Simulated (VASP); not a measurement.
# H₂O: anharmonic free energy of a molecule in internal coordinates

H₂O, molecule in box, 3 atoms in the cell. PBE, thermodynamic integration from a harmonic reference in internal coordinates; PAW potentials O, H (PBE set).

Temperature (K): 300; Time per coupling point (ps): 150; Force field (from an earlier run): trained on the fly.

## Input

INCAR.step1:
```
SYSTEM = H2O
PREC     = Normal         ! precision mode
ENCUT    = 400            ! plane-wave cutoff, eV
ISYM     = 0            
ISMEAR   = 0              ! smearing method
SIGMA    = 0.05           ! smearing width, eV
LWAVE    = .FALSE.        ! write WAVECAR
LCHARG   = .FALSE.        ! write CHGCAR
ML_LMLFF = .TRUE.       
ML_MODE  = run          
NWRITE   = 0            
IBRION   = 0              ! ionic algorithm
ISIF     = 2              ! what is computed and relaxed
TEBEG    = 300          
POTIM    = 0.7            ! step
RANDOM_SEED= 661098 0 0   
MDALGO   = 1            
ANDERSEN_PROB= 0.014        
TILAMBDA = 0.019855     
NSW      = 214290         ! ionic steps
ML_OUTBLOCK= 10            
```

INCAR.step2, as INCAR.step1 but for:
```
- RANDOM_SEED = 661098 0 0
- TILAMBDA = 0.019855
+ RANDOM_SEED = 265220 0 0
+ TILAMBDA = 0.101667
```

INCAR.step3 to INCAR.step8 change the same tags again: RANDOM_SEED = 875567 0 0, 339121 0 0, 761724 0 0, 705441 0 0, 736130 0 0, 259258 0 0; TILAMBDA = 0.237234, 0.408283, 0.591717, 0.762766, 0.898333, 0.980145.

KPOINTS:
```
k-points
0
Gamma
  1 1 1
```

ICONST:
```
R 1 2 3
R 1 3 3
A 2 1 3 3
```

POSCAR:
```
H2O
   1.00000000000000
     7.0000000000000000    0.0000000000000000    0.0000000000000000
     0.0000000000000000    7.5000000000000000    0.0000000000000000
     0.0000000000000000    0.0000000000000000    7.0000000000000000
  O               H
     1     2
Direct
     0.4612745847611577    0.5527677985923517    0.4632236733287633
     0.5593356530724874    0.5621979347842980    0.5612097287106065
     0.4442897621663542    0.4250742566233477    0.4454380279606287
```

Commands (each step's output is kept before the next begins):
```
cat potpaw_PBE.64/O/POTCAR potpaw_PBE.64/H/POTCAR > POTCAR
cp ../ML_FF ML_FF
cp ../HESSEMAT HESSEMAT
cp ../POSCAR.min POSCAR
cp INCAR.step1 INCAR
mpirun -np 4 vasp_gam > vasp.out
cp ../POSCAR.min POSCAR
cp INCAR.step2 INCAR
mpirun -np 4 vasp_gam > vasp.out
cp ../POSCAR.min POSCAR
cp INCAR.step3 INCAR
mpirun -np 4 vasp_gam > vasp.out
cp ../POSCAR.min POSCAR
cp INCAR.step4 INCAR
mpirun -np 4 vasp_gam > vasp.out
cp ../POSCAR.min POSCAR
cp INCAR.step5 INCAR
mpirun -np 4 vasp_gam > vasp.out
cp ../POSCAR.min POSCAR
cp INCAR.step6 INCAR
mpirun -np 4 vasp_gam > vasp.out
cp ../POSCAR.min POSCAR
cp INCAR.step7 INCAR
mpirun -np 4 vasp_gam > vasp.out
cp ../POSCAR.min POSCAR
cp INCAR.step8 INCAR
mpirun -np 4 vasp_gam > vasp.out
```

## Result

- Anharmonic free energy (meV a molecule): 1.6
- Standard error (meV a molecule): 0.02

Integrand over the coupling parameter:

| Lambda | Weight | Integrand (meV/atom) | Standard error |
|---|---|---|---|
| 0.0199 | 0.0506 | 0.67 | 0.02 |
| 0.1017 | 0.1112 | 0.68 | 0.02 |
| 0.2372 | 0.1569 | 0.65 | 0.02 |
| 0.4083 | 0.1813 | 0.54 | 0.02 |
| 0.5917 | 0.1813 | 0.52 | 0.02 |
| 0.7628 | 0.1569 | 0.41 | 0.03 |
| 0.8983 | 0.1112 | 0.42 | 0.02 |
| 0.9801 | 0.0506 | 0.34 | 0.04 |

ICONST:
```
R 1 2 3
R 1 3 3
A 2 1 3 3
```

REPORT:
```
TILAMBDA =  0.98014500
                MDALGO =   1
         ANDERSEN_PROB =  0.01400000
               SCALING =       0
                 CNEXP =     9.000   14.000
           RANDOM_SEED =            259258                0                0

   original number of atomic DOF:          6
   number of independent constraints:      0
   number of active DOF:                   6

  Atomic velocities initialized by STEP_tb

========================================
         MD step No.      10
========================================

  >Thermodynamic Integration
              E(lambda=0)       E(lambda=1)         E(1)-E(0)
   e_ti>   -0.14211693E+02   -0.14210616E+02    0.10768029E-02

  >Harmonic_coord
   hc> R          0.95046         0.97296
   hc> R          0.98032         0.97305
   hc> A          1.79347         1.82136

  >Energies
                    E_tot             E_pot             E_kin               EPS                ES
   e_b>   -0.14149373E+02   -0.14210616E+02    0.61242715E-01    0.00000000E+00    0.00000000E+00

  >Temperature
               T_sim     T_inst
   tmprt>    300.000    236.896

  >Thermostat, num. of collisions:                0

           RANDOM_SEED =            259258              285                0

[... 21427 further written steps ...]

========================================
         MD step No.  214290
========================================

  >Thermodynamic Integration
              E(lambda=0)       E(lambda=1)         E(1)-E(0)
   e_ti>   -0.14220534E+02   -0.14215401E+02    0.51327221E-02

  >Harmonic_coord
   hc> R          0.98392         0.97296
   hc> R          0.98417         0.97305
   hc> A          1.78428         1.82136

  >Energies
                    E_tot             E_pot             E_kin               EPS                ES
   e_b>   -0.14146365E+02   -0.14215401E+02    0.69035977E-01    0.00000000E+00    0.00000000E+00

  >Temperature
               T_sim     T_inst
   tmprt>    300.000    267.041

  >Thermostat, num. of collisions:                0

           RANDOM_SEED =            259258           785845                5
```

REPORT.step1:
```
TILAMBDA =  0.01985500
                MDALGO =   1
         ANDERSEN_PROB =  0.01400000
               SCALING =       0
                 CNEXP =     9.000   14.000
           RANDOM_SEED =            661098                0                0

   original number of atomic DOF:          6
   number of independent constraints:      0
   number of active DOF:                   6

  Atomic velocities initialized by STEP_tb

========================================
         MD step No.      10
========================================

  >Thermodynamic Integration
              E(lambda=0)       E(lambda=1)         E(1)-E(0)
   e_ti>   -0.14210771E+02   -0.14209602E+02    0.11684168E-02

  >Harmonic_coord
   hc> R          0.94943         0.97296
   hc> R          0.97271         0.97305
   hc> A          1.78903         1.82136

  >Energies
                    E_tot             E_pot             E_kin               EPS                ES
   e_b>   -0.14145998E+02   -0.14209602E+02    0.63604009E-01    0.00000000E+00    0.00000000E+00

  >Temperature
               T_sim     T_inst
   tmprt>    300.000    246.030

  >Thermostat, num. of collisions:                0

           RANDOM_SEED =            661098              285                0

[... 21427 further written steps ...]

========================================
         MD step No.  214290
========================================

  >Thermodynamic Integration
              E(lambda=0)       E(lambda=1)         E(1)-E(0)
   e_ti>   -0.14183050E+02   -0.14183025E+02    0.24857797E-04

  >Harmonic_coord
   hc> R          1.00773         0.97296
   hc> R          0.95309         0.97305
   hc> A          1.76854         1.82136

  >Energies
                    E_tot             E_pot             E_kin               EPS                ES
   e_b>   -0.14078518E+02   -0.14183025E+02    0.10450682E+00    0.00000000E+00    0.00000000E+00

  >Temperature
               T_sim     T_inst
   tmprt>    300.000    404.248

  >Thermostat, num. of collisions:                0

           RANDOM_SEED =            661098           785845                5
```

REPORT.step2:
```
TILAMBDA =  0.10166700
                MDALGO =   1
         ANDERSEN_PROB =  0.01400000
               SCALING =       0
                 CNEXP =     9.000   14.000
           RANDOM_SEED =            265220                0                0

   original number of atomic DOF:          6
   number of independent constraints:      0
   number of active DOF:                   6

  Atomic velocities initialized by STEP_tb

========================================
         MD step No.      10
========================================

  >Thermodynamic Integration
              E(lambda=0)       E(lambda=1)         E(1)-E(0)
   e_ti>   -0.14160926E+02   -0.14165720E+02   -0.47943077E-02

  >Harmonic_coord
   hc> R          1.00116         0.97296
   hc> R          1.00473         0.97305
   hc> A          1.90409         1.82136

  >Energies
                    E_tot             E_pot             E_kin               EPS                ES
   e_b>   -0.14151504E+02   -0.14165720E+02    0.14215699E-01    0.00000000E+00    0.00000000E+00

  >Temperature
               T_sim     T_inst
   tmprt>    300.000     54.988

  >Thermostat, num. of collisions:                0

           RANDOM_SEED =            265220              285                0

[... 21427 further written steps ...]

========================================
         MD step No.  214290
========================================

  >Thermodynamic Integration
              E(lambda=0)       E(lambda=1)         E(1)-E(0)
   e_ti>   -0.14216112E+02   -0.14212364E+02    0.37487149E-02

  >Harmonic_coord
   hc> R          0.99476         0.97296
   hc> R          0.97029         0.97305
   hc> A          1.81599         1.82136

  >Energies
                    E_tot             E_pot             E_kin               EPS                ES
   e_b>   -0.14123229E+02   -0.14212364E+02    0.89135110E-01    0.00000000E+00    0.00000000E+00

  >Temperature
               T_sim     T_inst
   tmprt>    300.000    344.788

  >Thermostat, num. of collisions:                0

           RANDOM_SEED =            265220           785845                5
```

REPORT.step3:
```
TILAMBDA =  0.23723400
                MDALGO =   1
         ANDERSEN_PROB =  0.01400000
               SCALING =       0
                 CNEXP =     9.000   14.000
           RANDOM_SEED =            875567                0                0

   original number of atomic DOF:          6
   number of independent constraints:      0
   number of active DOF:                   6

  Atomic velocities initialized by STEP_tb

========================================
         MD step No.      10
========================================

  >Thermodynamic Integration
              E(lambda=0)       E(lambda=1)         E(1)-E(0)
   e_ti>   -0.14173482E+02   -0.14175168E+02   -0.16860591E-02

  >Harmonic_coord
   hc> R          0.96060         0.97296
   hc> R          0.94966         0.97305
   hc> A          1.96913         1.82136

  >Energies
                    E_tot             E_pot             E_kin               EPS                ES
   e_b>   -0.14150759E+02   -0.14175168E+02    0.24409154E-01    0.00000000E+00    0.00000000E+00

  >Temperature
               T_sim     T_inst
   tmprt>    300.000     94.418

  >Thermostat, num. of collisions:                0

           RANDOM_SEED =            875567              285                0

[... 21427 further written steps ...]

========================================
         MD step No.  214290
========================================

  >Thermodynamic Integration
              E(lambda=0)       E(lambda=1)         E(1)-E(0)
   e_ti>   -0.14215527E+02   -0.14212366E+02    0.31608511E-02

  >Harmonic_coord
   hc> R          0.97416         0.97296
   hc> R          0.98958         0.97305
   hc> A          1.86695         1.82136

  >Energies
                    E_tot             E_pot             E_kin               EPS                ES
   e_b>   -0.14074675E+02   -0.14212366E+02    0.13769115E+00    0.00000000E+00    0.00000000E+00

  >Temperature
               T_sim     T_inst
   tmprt>    300.000    532.610

  >Thermostat, num. of collisions:                0

           RANDOM_SEED =            875567           785846                5
```

REPORT.step4:
```
TILAMBDA =  0.40828300
                MDALGO =   1
         ANDERSEN_PROB =  0.01400000
               SCALING =       0
                 CNEXP =     9.000   14.000
           RANDOM_SEED =            339121                0                0

   original number of atomic DOF:          6
   number of independent constraints:      0
   number of active DOF:                   6

  Atomic velocities initialized by STEP_tb

========================================
         MD step No.      10
========================================

  >Thermodynamic Integration
              E(lambda=0)       E(lambda=1)         E(1)-E(0)
   e_ti>   -0.14195047E+02   -0.14195504E+02   -0.45700321E-03

  >Harmonic_coord
   hc> R          0.95054         0.97296
   hc> R          1.00130         0.97305
   hc> A          1.83056         1.82136

  >Energies
                    E_tot             E_pot             E_kin               EPS                ES
   e_b>   -0.14148763E+02   -0.14195504E+02    0.46740717E-01    0.00000000E+00    0.00000000E+00

  >Temperature
               T_sim     T_inst
   tmprt>    300.000    180.800

  >Thermostat, num. of collisions:                0

           RANDOM_SEED =            339121              285                0

[... 21427 further written steps ...]

========================================
         MD step No.  214290
========================================

  >Thermodynamic Integration
              E(lambda=0)       E(lambda=1)         E(1)-E(0)
   e_ti>   -0.14097537E+02   -0.14101439E+02   -0.39013491E-02

  >Harmonic_coord
   hc> R          1.01083         0.97296
   hc> R          1.01063         0.97305
   hc> A          1.62000         1.82136

  >Energies
                    E_tot             E_pot             E_kin               EPS                ES
   e_b>   -0.14021453E+02   -0.14101439E+02    0.79985272E-01    0.00000000E+00    0.00000000E+00

  >Temperature
               T_sim     T_inst
   tmprt>    300.000    309.395

  >Thermostat, num. of collisions:                0

           RANDOM_SEED =            339121           785845                5
```

REPORT.step5:
```
TILAMBDA =  0.59171700
                MDALGO =   1
         ANDERSEN_PROB =  0.01400000
               SCALING =       0
                 CNEXP =     9.000   14.000
           RANDOM_SEED =            761724                0                0

   original number of atomic DOF:          6
   number of independent constraints:      0
   number of active DOF:                   6

  Atomic velocities initialized by STEP_tb

========================================
         MD step No.      10
========================================

  >Thermodynamic Integration
              E(lambda=0)       E(lambda=1)         E(1)-E(0)
   e_ti>   -0.14187898E+02   -0.14191051E+02   -0.31528216E-02

  >Harmonic_coord
   hc> R          1.01117         0.97296
   hc> R          0.97998         0.97305
   hc> A          1.76364         1.82136

  >Energies
                    E_tot             E_pot             E_kin               EPS                ES
   e_b>   -0.14168594E+02   -0.14191051E+02    0.22456216E-01    0.00000000E+00    0.00000000E+00

  >Temperature
               T_sim     T_inst
   tmprt>    300.000     86.864

  >Thermostat, num. of collisions:                0

           RANDOM_SEED =            761724              285                0

[... 21427 further written steps ...]

========================================
         MD step No.  214290
========================================

  >Thermodynamic Integration
              E(lambda=0)       E(lambda=1)         E(1)-E(0)
   e_ti>   -0.14195574E+02   -0.14194142E+02    0.14314318E-02

  >Harmonic_coord
   hc> R          0.98126         0.97296
   hc> R          0.96933         0.97305
   hc> A          1.93961         1.82136

  >Energies
                    E_tot             E_pot             E_kin               EPS                ES
   e_b>   -0.14127830E+02   -0.14194142E+02    0.66312251E-01    0.00000000E+00    0.00000000E+00

  >Temperature
               T_sim     T_inst
   tmprt>    300.000    256.506

  >Thermostat, num. of collisions:                0

           RANDOM_SEED =            761724           785845                5
```

REPORT.step6:
```
TILAMBDA =  0.76276600
                MDALGO =   1
         ANDERSEN_PROB =  0.01400000
               SCALING =       0
                 CNEXP =     9.000   14.000
           RANDOM_SEED =            705441                0                0

   original number of atomic DOF:          6
   number of independent constraints:      0
   number of active DOF:                   6

  Atomic velocities initialized by STEP_tb

========================================
         MD step No.      10
========================================

  >Thermodynamic Integration
              E(lambda=0)       E(lambda=1)         E(1)-E(0)
   e_ti>   -0.14215347E+02   -0.14215347E+02   -0.19725466E-06

  >Harmonic_coord
   hc> R          0.99506         0.97296
   hc> R          0.97784         0.97305
   hc> A          1.79936         1.82136

  >Energies
                    E_tot             E_pot             E_kin               EPS                ES
   e_b>   -0.14149962E+02   -0.14215347E+02    0.65385189E-01    0.00000000E+00    0.00000000E+00

  >Temperature
               T_sim     T_inst
   tmprt>    300.000    252.920

  >Thermostat, num. of collisions:                0

           RANDOM_SEED =            705441              285                0

[... 21427 further written steps ...]

========================================
         MD step No.  214290
========================================

  >Thermodynamic Integration
              E(lambda=0)       E(lambda=1)         E(1)-E(0)
   e_ti>   -0.14207654E+02   -0.14200973E+02    0.66809009E-02

  >Harmonic_coord
   hc> R          0.96650         0.97296
   hc> R          0.94519         0.97305
   hc> A          1.81935         1.82136

  >Energies
                    E_tot             E_pot             E_kin               EPS                ES
   e_b>   -0.14113054E+02   -0.14200973E+02    0.87918848E-01    0.00000000E+00    0.00000000E+00

  >Temperature
               T_sim     T_inst
   tmprt>    300.000    340.083

  >Thermostat, num. of collisions:                0

           RANDOM_SEED =            705441           785845                5
```

REPORT.step7:
```
TILAMBDA =  0.89833300
                MDALGO =   1
         ANDERSEN_PROB =  0.01400000
               SCALING =       0
                 CNEXP =     9.000   14.000
           RANDOM_SEED =            736130                0                0

   original number of atomic DOF:          6
   number of independent constraints:      0
   number of active DOF:                   6

  Atomic velocities initialized by STEP_tb

========================================
         MD step No.      10
========================================

  >Thermodynamic Integration
              E(lambda=0)       E(lambda=1)         E(1)-E(0)
   e_ti>   -0.14173281E+02   -0.14167829E+02    0.54523341E-02

  >Harmonic_coord
   hc> R          0.92737         0.97296
   hc> R          0.97859         0.97305
   hc> A          1.80255         1.82136

  >Energies
                    E_tot             E_pot             E_kin               EPS                ES
   e_b>   -0.14146128E+02   -0.14167829E+02    0.21700823E-01    0.00000000E+00    0.00000000E+00

  >Temperature
               T_sim     T_inst
   tmprt>    300.000     83.942

  >Thermostat, num. of collisions:                0

           RANDOM_SEED =            736130              285                0

[... 21427 further written steps ...]

========================================
         MD step No.  214290
========================================

  >Thermodynamic Integration
              E(lambda=0)       E(lambda=1)         E(1)-E(0)
   e_ti>   -0.14189737E+02   -0.14187722E+02    0.20145665E-02

  >Harmonic_coord
   hc> R          0.98915         0.97296
   hc> R          1.00419         0.97305
   hc> A          1.86656         1.82136

  >Energies
                    E_tot             E_pot             E_kin               EPS                ES
   e_b>   -0.14154286E+02   -0.14187722E+02    0.33435764E-01    0.00000000E+00    0.00000000E+00

  >Temperature
               T_sim     T_inst
   tmprt>    300.000    129.335

  >Thermostat, num. of collisions:                0

           RANDOM_SEED =            736130           785845                5
```

Limits: ML_FF is the force field of an earlier training run on this subject; POSCAR.min is its relaxed minimum; HESSEMAT holds the Hessian at that minimum; the nuclei move classically; forces come from a force field fitted to DFT on this subject alone; the box is small, so the result also holds how the molecule's energy changes with its orientation towards its periodic images, which isn't anharmonicity.

VASP 6.6.1 took 360 s on 4 cores (Intel Xeon Platinum 8488C (Sapphire Rapids)), a shared host.
